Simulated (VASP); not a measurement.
# TiTe (F-43m) in VASP: a series of runs

The runs below take TiTe through electron localisation function, relaxation of cell and atoms, with PBEsol, r2SCAN.

Everything below comes from runs of VASP 6.6.1. Logs are shortened: lines on timing, memory, paths and dates and some standing lists are left out, and cuts for length are marked.

## Step 1: The structure

Symmetry: F-43m, No. 216, cubic system. Conventional cell: a = 6.621 Å, b = 6.621 Å, c = 6.621 Å, α = 90.00°, β = 90.00°, γ = 90.00°. Around Ti (site symmetry -43m) lie 4 Te at 2.87 Å. Te (site symmetry -43m) has 4 Ti at 2.87 Å as nearest neighbours.

The cell comes from a database or a generator and needn't be the stable form of this composition.

## Step 2: Electron localisation function, PBEsol

Contents of INCAR:

```
PREC     = Accurate       # precision mode
ENCUT    = 520            # plane-wave cutoff, eV
EDIFF    = 1E-7           # SCF threshold, eV
ISMEAR   = 0              # smearing method
SIGMA    = 0.02           # smearing width, eV
LREAL    = F              # projectors in reciprocal space
LASPH    = T              # aspherical terms in the spheres
NELM     = 100            # most SCF steps
ALGO     = Fast           # electronic algorithm
ISIF     = 2              # what is computed and relaxed
LWAVE    = F              # write WAVECAR
LCHARG   = T              # write CHGCAR
GGA      = PS             # functional
LELF     = T              # ELF
```

Contents of KPOINTS:

```
Automatic mesh
0
Gamma
  7 7 7
```

Contents of POSCAR:

```
TiTe
1.0
    0.0000000000      3.3105989600      3.3105989600
    3.3105989600      0.0000000000      3.3105989600
    3.3105989600      3.3105989600      0.0000000000
Ti Te
1 1
Direct
    0.0000000000      0.0000000000      0.0000000000
    0.2500000000      0.2500000000      0.2500000000
```

Potentials or basis: VASP PAW PBE potentials, release 64 (Ti_sv, Te).

On the command line:

```sh
$ cat potpaw_PBE.64/Ti_sv/POTCAR potpaw_PBE.64/Te/POTCAR > POTCAR
$ mpirun -np 1 vasp_std > vasp.out
```

OUTCAR:

```text
PREC = Accurate
   ENCUT = 520
   EDIFF = 1E-7
   ISMEAR = 0
   LREAL = F
   LASPH = T
   NELM = 100
   ISIF = 2
   GGA = PS

 ion  position               nearest neighbor table
   1  0.000  0.000  0.000-   2 2.87   2 2.87   2 2.87   2 2.87
   2  0.250  0.250  0.250-   1 2.87   1 2.87   1 2.87   1 2.87

  LATTYP: Found a face centered cubic cell.
 ALAT       =     6.6211979200

  Lattice vectors:

 A1 = (   0.0000000000,   3.3105989600,   3.3105989600)
 A2 = (   3.3105989600,   0.0000000000,   3.3105989600)
 A3 = (   3.3105989600,   3.3105989600,   0.0000000000)

Analysis of symmetry for initial positions (statically):
=====================================================================
 Subroutine PRICEL returns:
 Original cell was already a primitive cell.

 Routine SETGRP: Setting up the symmetry group for a
 face centered cubic supercell.

 Subroutine GETGRP returns: Found 24 space group operations
 (whereof 24 operations were pure point group operations)
 out of a pool of 48 trial point group operations.

The static configuration has the point symmetry T_d .

Analysis of symmetry for dynamics (positions and initial velocities):
=====================================================================
 Subroutine PRICEL returns:
 Original cell was already a primitive cell.

 Routine SETGRP: Setting up the symmetry group for a
 face centered cubic supercell.

 Subroutine GETGRP returns: Found 24 space group operations
 (whereof 24 operations were pure point group operations)
 out of a pool of 48 trial point group operations.

The dynamic configuration has the point symmetry T_d .

 Subroutine INISYM returns: Found 24 space group operations
 (whereof 24 operations are pure point group operations),
 and found     1 'primitive' translations

----------------------------------------------------------------------------------------

                                     Primitive cell

  volume of cell :      72.5688

  direct lattice vectors                    reciprocal lattice vectors
     0.000000000  3.310598960  3.310598960    -0.151030072  0.151030072  0.151030072
     3.310598960  0.000000000  3.310598960     0.151030072 -0.151030072  0.151030072
     3.310598960  3.310598960  0.000000000     0.151030072  0.151030072 -0.151030072

  length of vectors
     4.681893949  4.681893949  4.681893949     0.261591759  0.261591759  0.261591759

  position of ions in fractional coordinates (direct lattice)
     0.000000000  0.000000000  0.000000000
     0.250000000  0.250000000  0.250000000

  ion indices of the primitive-cell ions
   primitive index   ion index
                 1           1
                 2           2

----------------------------------------------------------------------------------------

 KPOINTS: Automatic mesh

Automatic generation of k-mesh.
 Grid dimensions read from file:
 generate k-points for:    7    7    7

 Generating k-lattice:

  Cartesian coordinates                     Fractional coordinates (reciprocal lattice)
    -0.021575725  0.021575725  0.021575725     0.142857143  0.000000000  0.000000000
     0.021575725 -0.021575725  0.021575725     0.000000000  0.142857143  0.000000000
     0.021575725  0.021575725 -0.021575725     0.000000000  0.000000000  0.142857143

  Length of vectors
     0.037370251  0.037370251  0.037370251

  Shift w.r.t. Gamma in fractional coordinates (k-lattice)
     0.000000000  0.000000000  0.000000000

 Subroutine IBZKPT returns following result:
 ===========================================

 Found     20 irreducible k-points:

 Following reciprocal coordinates:
            Coordinates               Weight
  0.000000  0.000000  0.000000      1.000000
  0.142857  0.000000  0.000000      8.000000
  0.285714  0.000000  0.000000      8.000000
  0.428571  0.000000  0.000000      8.000000
  0.142857  0.142857  0.000000      6.000000
  0.285714  0.142857  0.000000     24.000000
[... 12 lines left out ...]
 -0.428571  0.428571  0.142857     24.000000
 -0.285714  0.428571  0.142857     24.000000
   k-points           NKPTS =     20   k-points in BZ     NKDIM =     20   number of bands    NBANDS=     13
   number of dos      NEDOS =    301   number of ions     NIONS =      2
   total plane-waves  NPLWV =  46656
   dimension x,y,z NGX =    36 NGY =   36 NGZ =   36
   dimension x,y,z NGXF=    72 NGYF=   72 NGZF=   72
   ions per type =               1   1
   NGX,Y,Z   is equivalent  to a cutoff of  12.78, 12.78, 12.78 a.u.
   NGXF,Y,Z  is equivalent  to a cutoff of  25.57, 25.57, 25.57 a.u.
 SYSTEM =  unknown system
   PREC   = accura    normal or accurate (medium, high low for compatibility)
   ISTART =      0    job   : 0-new  1-cont  2-samecut
   ICHARG =      2    charge: 1-file 2-atom 10-const
   ISPIN  =      1    spin polarized calculation?
   LNONCOLLINEAR =      F non collinear calculations
   LSORBIT =      F    spin-orbit coupling
   LASPH  =      T    aspherical Exc in radial PAW
   ENCUT  =  520.0 eV  38.22 Ry    6.18 a.u.   8.71  8.71  8.71*2*pi/ulx,y,z
   NELM   =    100;   NELMIN=  2; NELMDL= -5     # of ELM steps
   EDIFF  = 0.1E-06   stopping-criterion for ELM
   LREAL  =      F    real-space projection
   EDIFFG = 0.1E-05   stopping-criterion for IOM
   NSW    =      0    number of steps for IOM
   IBRION =     -1    ionic relax: 0-MD 1-quasi-New 2-CG
   NFREE  =      0    steps in history (QN), initial steepest desc. (CG)
   ISIF   =      2    stress and relaxation
   ISYM   =      2    0-nonsym 1-usesym 2-fastsym
   POTIM  = 0.5000    time-step for ionic-motion
   TEBEG  =    0.0;   TEEND  =   0.0 temperature during run
   PSTRESS=    0.0 pullay stress
   NELECT =      18.0000    total number of electrons
   NUPDOWN=      -1.0000    fix difference up-down
   EMIN   =  10.00;   EMAX   =-10.00  energy-range for DOS
   EFERMI =   0.00;   METHOD = LEGACY
   ISMEAR =     0;   SIGMA  =   0.02  broadening in eV -4-tet -1-fermi 0-gaus
   EFERMI_NEDOS =   21; number of points for ismear=-14 and -15
   IALGO  =     68    algorithm
   IMIX   =      4    mixing-type and parameters
     AMIX     =   0.40;   BMIX     =  1.00
     AMIX_MAG =   1.60;   BMIX_MAG =  1.00
  volume/ion in A,a.u.               =      36.28       244.86
  Fermi-wavevector in a.u.,A,eV,Ry     =   1.028606  1.943784 14.395379  1.058030
  Thomas-Fermi vector in A             =   2.162611
   LORBIT       =      0    0 simple, 1 ext, 2 COOP (PROOUT), +10 PAW based schemes
   GGA     = PS    functional components
   LHFCALC =     F    Hartree Fock is set to
   AEXX    =    0.0000 exact exchange contribution
   IVDW    =     0    specifies the selected vdW correction
   LEPSILON=     F    determine dielectric tensor
   LRPA    =     F    only Hartree local field effects (RPA)
 non-spin polarized calculation
 RMM-DIIS sequential band-by-band and
 Gauss-broadening in eV      SIGMA  =   0.02
  energy-cutoff  :      520.00
  volume of cell :       72.57
 maximum number of plane-waves:      1968
   NGX = 17   NGY = 17   NGZ = 17

 number of electron      17.9999997 magnetization

 Free energy of the ion-electron system (eV)
  ---------------------------------------------------
  ext. energy  EPLUGINS =         0.00000000
  ---------------------------------------------------
  free energy    TOTEN  =       -11.43091104 eV

  energy without entropy =      -11.42821199  energy(sigma->0) =      -11.42956152

 E-fermi :   4.1269     XC(G=0):  -8.4464

 val. band max:        4.1035023926   @ k =  -0.4286   0.1429   0.0000
 cond. band min:       4.1282943362   @ k =  -0.2857   0.4286   0.1429
 fundamental gap:      0.0247919436
 Fermi energy:         4.1268653188

 k-point     1 :       0.0000    0.0000    0.0000
  band No.  band energies     occupation
      1     -53.4749      2.00000
      2     -29.8403      2.00000
      3     -29.8403      2.00000
      4     -29.8403      2.00000
      5      -7.7574      2.00000
      6       1.2022      2.00000
      7       1.2022      2.00000
      8       1.2022      2.00000
      9       4.2119      0.00000
     10       4.2119      0.00000
     11       4.9843      0.00000
     12       6.3712      0.00000
     13       6.3712      0.00000

 k-point     2 :       0.1429    0.0000    0.0000
  band No.  band energies     occupation
      1     -53.4748      2.00000
      2     -29.8413      2.00000
      3     -29.8405      2.00000
      4     -29.8405      2.00000
      5      -7.6845      2.00000
      6       0.8334      2.00000
      7       1.2191      2.00000
      8       1.2191      2.00000
      9       4.1840      0.00005
     10       4.1840      0.00005
     11       5.2828      0.00000
     12       6.0905      0.00000
     13       6.1939      0.00000

 k-point     3 :       0.2857    0.0000    0.0000
  band No.  band energies     occupation
      1     -53.4748      2.00000
      2     -29.8434      2.00000
      3     -29.8408      2.00000
      4     -29.8408      2.00000
      5      -7.5111      2.00000
      6       0.1756      2.00000
      7       1.2506      2.00000
      8       1.2506      2.00000
      9       4.1843      0.00005
     10       4.1843      0.00005
     11       4.8513      0.00000
     12       5.7996      0.00000
     13       6.3991      0.00000
[... 241 lines left out ...]
 k-point    19 :      -0.4286    0.4286    0.1429
  band No.  band energies     occupation
      1     -53.4746      2.00000
      2     -29.8449      2.00000
      3     -29.8424      2.00000
      4     -29.8420      2.00000
      5      -7.2232      2.00000
      6      -0.0797      2.00000
      7       0.8466      2.00000
      8       1.1587      2.00000
      9       3.6929      2.00000
     10       4.1341      0.60756
     11       4.4378      0.00000
     12       4.7438      0.00000
     13       5.0460      0.00000

 k-point    20 :      -0.2857    0.4286    0.1429
  band No.  band energies     occupation
      1     -53.4746      2.00000
      2     -29.8448      2.00000
      3     -29.8428      2.00000
      4     -29.8419      2.00000
      5      -7.2096      2.00000
      6       0.1673      2.00000
      7       0.4496      2.00000
      8       1.1631      2.00000
      9       3.6822      2.00000
     10       4.1283      0.91951
     11       4.4006      0.00000
     12       4.7716      0.00000
     13       5.1240      0.00000

------------------------ aborting loop because EDIFF is reached ----------------------------------------

  FORCE on cell =-STRESS in cart. coord.  units (eV):
  Direction    XX          YY          ZZ          XY          YZ          ZX
  --------------------------------------------------------------------------------------
  -------------------------------------------------------------------------------------
  Total       -3.6331030     -3.6331030     -3.6331030      0.0000000      0.0000000      0.0000000
  in kB      -80.2118584    -80.2118584    -80.2118584      0.0000000      0.0000000      0.0000000
  external PRESSURE =     -80.2118584 kB  Pullay stress =       0.0000000 kB

 VOLUME and BASIS-vectors are now :
 -----------------------------------------------------------------------------
  energy-cutoff  :      520.00
  volume of cell :       72.57
      direct lattice vectors                 reciprocal lattice vectors
     0.000000000  3.310598960  3.310598960    -0.151030072  0.151030072  0.151030072
     3.310598960  0.000000000  3.310598960     0.151030072 -0.151030072  0.151030072
     3.310598960  3.310598960  0.000000000     0.151030072  0.151030072 -0.151030072

 POSITION                                       TOTAL-FORCE (eV/Angst)
 -----------------------------------------------------------------------------------
      0.00000      0.00000      0.00000         0.000000      0.000000      0.000000
      1.65530      1.65530      1.65530        -0.000000     -0.000000     -0.000000
 -----------------------------------------------------------------------------------
    total drift:                                0.000000      0.000000      0.000000

  FREE ENERGIE OF THE ION-ELECTRON SYSTEM (eV)
  ---------------------------------------------------
  free  energy   TOTEN  =       -11.4309110434 eV

  energy  without entropy=      -11.4282119921  energy(sigma->0) =      -11.42956152
```

Wall time 53 s (1 thread of Intel Xeon Platinum 8559C (Emerald Rapids), shared host); peak memory 0.2 GiB.

What came out:

```yaml
Free_energy: -11.4309 eV
Pressure: -8.0 GPa
Band_gap_on_the_k_mesh: none (metal or under the smearing width)
```

Levels at points of the mesh, in eV from the Fermi level:
```
           k point  band 7  band 8  band 9  band 10  band 11  band 12
(0.00, 0.00, 0.00)   -2.92   -2.92    0.09     0.09     0.86     2.24
```

Caveat: the PAW data sets were made with another functional, which shifts forces and pressure a little. Spin-orbit coupling is left out, which matters for the levels of Te.

(Part 1 of 2 ends here.)
